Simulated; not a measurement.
Theory: DFT PBE, scalar-relativistic, plane waves, PAW. Plane waves to 420 eV, a 12×12×4 mesh through Γ for the 6-atom cell and 0.02 eV Gaussian smearing; no spin polarisation.

The zero of energy is the elements' standard structures at the same level; no fitted shifts are applied.

Question: Suggest a trial structure for a trigonal semiconductor with formula ScAl₂As₃, with a gap near 0.7 eV, a formation energy near −0.62 eV/atom and a density near 3.85 g/cm³, in a cell of 6 atoms. Its symmetry should be P3m1 (No. 156).

Answer: ScAl₂As₃, space group P3m1 (No. 156). Sc is surrounded by 3 As at 2.63 Å, 3 As at 3.07 Å and 1 Al at 3.11 Å; Al on its first site has 4 As at 2.44–2.55 Å and 1 Sc at 3.11 Å; Al on its second site is surrounded by 4 As at 2.42–2.47 Å; around As on its first site lie 3 Al at 2.55 Å and 3 Sc at 3.07 Å; 2 more sites not described.

```cif
data_structure
_symmetry_space_group_name_H-M 'P 1'
_symmetry_Int_Tables_number 1
_cell_length_a 3.9952
_cell_length_b 3.9952
_cell_length_c 10.1022
_cell_angle_alpha 90.000
_cell_angle_beta 90.000
_cell_angle_gamma 120.000
_cell_volume 139.64
loop_
_atom_site_label
_atom_site_type_symbol
_atom_site_fract_x
_atom_site_fract_y
_atom_site_fract_z
_atom_site_occupancy
Sc1 Sc 0.00000 0.00000 0.05988 1
Al1 Al 0.00000 0.00000 0.75228 1
Al2 Al 0.33333 0.66667 0.42377 1
As1 As 0.66667 0.33333 0.85925 1
As2 As 0.00000 0.00000 0.51071 1
As3 As 0.33333 0.66667 0.18411 1
```

| Item | Value |
| --- | --- |
| Volume per atom | 23.27 Å³ |
| Density | 3.85 g/cm³ |
| Formation energy | −0.619 eV/atom |
| Gap on the 12×12×4 mesh of the 6-atom cell | 0.70 eV |

The cell was found from a proposed guess, not taken from experiment. The answer needn't be unique; the calculation gave this one.

Kohn–Sham gaps at this level usually fall short of measured ones. The reference form of As is held partly by dispersion forces, which this level lacks. A later test with randomly moved atoms came back to the same energy, though modes that don't fit the test's cell weren't probed.

Of two of the runs behind this (PBE cell relaxation; inputs of 6 atoms), the shorter took 27 s of wall time and the longer 74 s, on one thread of Intel Xeon 6975P-C (Granite Rapids). Launch command: `dft run input.yaml --threads 1 --pin off --max-ram 2560MiB --backend cpu --events-out ev --progress --plain --runs-dir out`. The hosts were shared with other jobs. The program was a development build.
